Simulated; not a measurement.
Input

```yaml
crystal:
  lattice:
    - [0.0, 3.04235, 3.04235]
    - [3.04235, 0.0, 3.04235]
    - [3.04235, 3.04235, 0.0]
  atoms:
    - { symbol: Sr, position: [0.0, 0.0, 0.0] }
hamiltonian:
  xc: b3lyp
  pseudopotentials:
    kind: paw
    paw:
      Sr: "pseudopotentials/Sr.paw"
basis:
  ecutwfc: 420
  fft_grid_basis: typed
kpoints:
  mp_grid: { grid: [5, 5, 5], shift: [0, 0, 0] }
magnetization:
  spin_polarized: false
scf:
  occupations: { method: fermi_dirac, width: 0.1 }
```

Output

```
Engine: dft, x86_64-unknown-linux-gnu
Pseudopotentials: kind: paw
Pseudopotential: Sr, paw, valence charge 10, recommended cutoff 420 eV (normal) 
Functional definition: B3LYP
  parameter a0 = 0.2
  parameter ax = 0.72
  parameter ac = 0.81
  exchange = (1 - a0 - ax)*slater_x + ax*b88_x + a0*exact_x
  correlation = (1 - ac)*vwn_rpa_c + ac*lyp_c
Crystal: 1 atoms, lattice volume = 56.319 Å³
Basis set: ecut = 420 eV, 1067 PW (Γ), exchange–correlation on 60×60×60 points (8 copies of the dense FFT grid, shifted against one another)
Bands: 9, of which v1, the nominal top of the filled ones, is band 5 counted from 1 (4 counted from 0)
Symmetry: 48 space group operations
Space group: Fm-3m (ITA 225), of the structure as read, at distance tolerance 3.8e-5 Å
k-points: 10 of 125
Non-local potential: Sr, projectors of the file, l = 0: 3, l = 1: 2, l = 2: 2
PAW form: soft (Blöchl's): semilocal exchange-correlation on the pseudo side does not see the compensation charge
PAW frozen core: Sr, regenerated for the run's functional, and the local potential with it (the file was generated under x = pbe(κ = 0.804, μ = 0.2195149727645171), c = pbe(β = 0.06672455060314922))
PAW one-centre angular grid: Sr, 110 points (default); XC on 64 Gauss nodes
Initial density: superposition of atomic densities (neutral atoms: chi_scale 0, normalization atom), corrected by the library's trained network
Initial wavefunctions: pseudopotential atomic-orbital guess
Functional: x = 0.1 slater + 0.9 b88, c = 0.19 vwn_rpa + 0.81 lyp, warm-up for x = 0.08 slater + 0.72 b88 + 0.2 exact, c = 0.19 vwn_rpa + 0.81 lyp
SCF iter   1: F=—  HF=-3553.542300 eV  |F-HF|=—  |Δ(HF+E_count)|=         —  Δρ=2.23e-3  dr2=1.91e-3  ethr=1.77e-3  ⟨swp⟩=10.3  Hψ=507  notcnv=0
SCF iter   2: F=—  HF=-3553.543415 eV  |F-HF|=—  |Δ(HF+E_count)|=   1.12e-3  Δρ=1.21e-3  dr2=5.13e-4  ethr=1.91e-5  ⟨swp⟩=3.0  Hψ=190  notcnv=0
iter 3 solved again at ethr=6.59e-8 eV; its pass at ethr=5.13e-6 eV (dr2=6.59e-6 eV) is discarded
SCF iter   3: F=—  HF=-3553.543999 eV  |F-HF|=—  |Δ(HF+E_count)|=   5.84e-4  Δρ=8.68e-5  dr2=5.76e-6  ethr=6.59e-8  ⟨swp⟩=3.5  Hψ=361  notcnv=0
eigensolver tolerance schedule: the retry pair's looser diagonalisation over-reported the residual by 0.14 of it (diagonalisation noise at 0.15 of the residual, at the tolerance the schedule requests for it); recorded, not acted on — ethr = c·dr2/N_el stays at c = 1.0e-1
SCF iter   4: F=—  HF=-3553.544012 eV  |F-HF|=—  |Δ(HF+E_count)|=   1.27e-5  Δρ=2.84e-5  dr2=7.16e-7  ethr=5.76e-8  ⟨swp⟩=3.2  Hψ=178  notcnv=0
SCF iter   5: F=—  HF=-3553.544013 eV  |F-HF|=—  |Δ(HF+E_count)|=   1.49e-6  Δρ=3.28e-6  dr2=1.54e-9  ethr=7.16e-9  ⟨swp⟩=3.8  Hψ=178  notcnv=0
SCF iter   6: F=-3553.544013 eV  HF=-3553.544013 eV  |F-HF|=1.66e-10  |Δ(HF+E_count)|=   8.66e-9  Δρ=8.76e-7  dr2=2.68e-10  ethr=1.54e-11  ⟨swp⟩=5.0  Hψ=253  notcnv=0
SCF 1 converged in 6 iterations: F = -3553.544013 eV  dr2 = 2.68e-10
Initial density: handed on by an earlier stage of this run
Initial wavefunctions: those handed on with the density
Functional: x = 0.08 slater + 0.72 b88 + 0.2 exact, c = 0.19 vwn_rpa + 0.81 lyp
Frozen-core exchange: fock
iter 1 solved again at ethr=1.46e-5 eV; its pass at ethr=1.00e-1 eV (dr2=1.46e-3 eV) is discarded
SCF iter   1: F=—  HF=-3555.846366 eV  |F-HF|=—  |Δ(HF+E_count)|=         —  Δρ=1.33e-3  dr2=2.01e-3  ethr=1.46e-5  ⟨swp⟩=5.1  Hψ=494  notcnv=0
SCF iter   2: F=—  HF=-3555.849094 eV  |F-HF|=—  |Δ(HF+E_count)|=   2.73e-3  Δρ=7.94e-4  dr2=6.13e-4  ethr=1.46e-5  ⟨swp⟩=2.9  Hψ=156  notcnv=0
SCF iter   3: F=—  HF=-3555.849282 eV  |F-HF|=—  |Δ(HF+E_count)|=   1.87e-4  Δρ=2.70e-4  dr2=4.03e-5  ethr=5.59e-6  ⟨swp⟩=3.0  Hψ=176  notcnv=0
SCF iter   4: F=—  HF=-3555.849280 eV  |F-HF|=—  |Δ(HF+E_count)|=   1.38e-6  Δρ=9.41e-5  dr2=6.30e-6  ethr=3.92e-7  ⟨swp⟩=3.0  Hψ=192  notcnv=0
SCF iter   5: F=-3555.849278 eV  HF=-3555.849278 eV  |F-HF|=2.58e-7  |Δ(HF+E_count)|=   2.30e-6  Δρ=3.28e-5  dr2=4.83e-7  ethr=6.07e-8  ⟨swp⟩=2.7  Hψ=189  notcnv=0
SCF 2 stopped early in 5 iterations: F = -3555.849278 eV  dr2 = 4.83e-7
hybrid outer 1: dexx = +4.611e-3 eV, tail = 2.63e-6 eV
Frozen-core exchange: fock
SCF iter   1: F=—  HF=-3555.849300 eV  |F-HF|=—  |Δ(HF+E_count)|=         —  Δρ=2.03e-5  dr2=7.54e-8  ethr=1.32e-7  ⟨swp⟩=5.6  Hψ=291  notcnv=0
SCF iter   2: F=-3555.849300 eV  HF=-3555.849300 eV  |F-HF|=6.12e-9  |Δ(HF+E_count)|=   1.33e-8  Δρ=1.00e-5  dr2=1.64e-8  ethr=7.15e-10  ⟨swp⟩=3.3  Hψ=165  notcnv=0
SCF 3 converged in 2 iterations: F = -3555.849300 eV  dr2 = 1.64e-8
hybrid outer 2: dexx = +5.184e-8 eV, tail = 3.93e-8 eV, Δε = 1.28e-3 eV (about 1.86e-4 eV left of the loop's levels)
hybrid SCF converged: 2 outer / 7 inner (+6 warm-up), last move |dexx| = 5.18e-8 eV, tail = 3.93e-8 eV
Stability not checked: this state was not tested for a lower state beside it, because the functional holds exact exchange (a hybrid, or Hartree-Fock), whose exchange loop this test does not read (fock_operator; see scf.lower_state_search)
Free energy (F): -3555.849300 eV
Frozen-core exchange: fock
Harris-Foulkes:  -3555.849300 eV  (|F-HF|=6.12e-9)
Internal energy: -3555.842327 eV  (E = F + TS)
E sigma→0 (E₀):  -3555.845814 eV
Entropy (-TS):   -0.006973 eV (-6.973 meV/atom)
Fermi energy:    5.118845 eV
--- Per-component energies (eV) ---
  E_band       = -152.733733
  E_kinetic    = 240.968472
  E_local      = -778.059988  (includes V_loc(G=0)·N_el)
  E_nonlocal   = 204.065281
  E_hartree    = 197.354952
  E_xc         = -139.471091
  E_vxc        = -128.571238  (∫ρ·V_xc dr)
  E_exx        = -21.194842  (= α·E_x^exact, valence–valence)
  E_paw        = -2716.791622  (= ΣΔE_a)
  E_vpaw       = -43.454503  (= ΣTr[D̂ρ^β])
  E_aug_tail   = -0.000001  (compensation charges beyond the density's cutoff)
  E_ewald      = -542.511450
  E_core_change = -0.202037  (= ΣΔE_core)
  E_smearing   = -0.006973  (= −TS)
  E_closure    = -0.000000  (closes the sum)
  Σ components = -3555.849300   (vs F -3555.849300, Δ=-4.55e-13)
--- Band table (eV; the first three rows and the last of 10) ---
  k-point 0: bands = ["-34.2929", "-15.1337", "-15.1337", "-15.1337", "0.7146", "8.1555", "8.1555"]
  k-point 1: bands = ["-34.2883", "-15.2034", "-15.1428", "-15.1428", "1.4240", "7.3339", "8.3233"]
  k-point 2: bands = ["-34.2808", "-15.3117", "-15.1578", "-15.1578", "3.1790", "5.9386", "8.0399"]
  k-point 9: bands = ["-34.2764", "-15.2802", "-15.2340", "-15.1924", "4.5551", "6.2726", "6.3494"]
  guard bands above this table: 2 of the run's 9 bands. The solve was not asked for them (output.publish_guard_bands: true or output.eigenvalues: true publishes all)
```

Cost: the run behind this took 6.3 s on 4 threads (processor not recorded). The program was a development build.
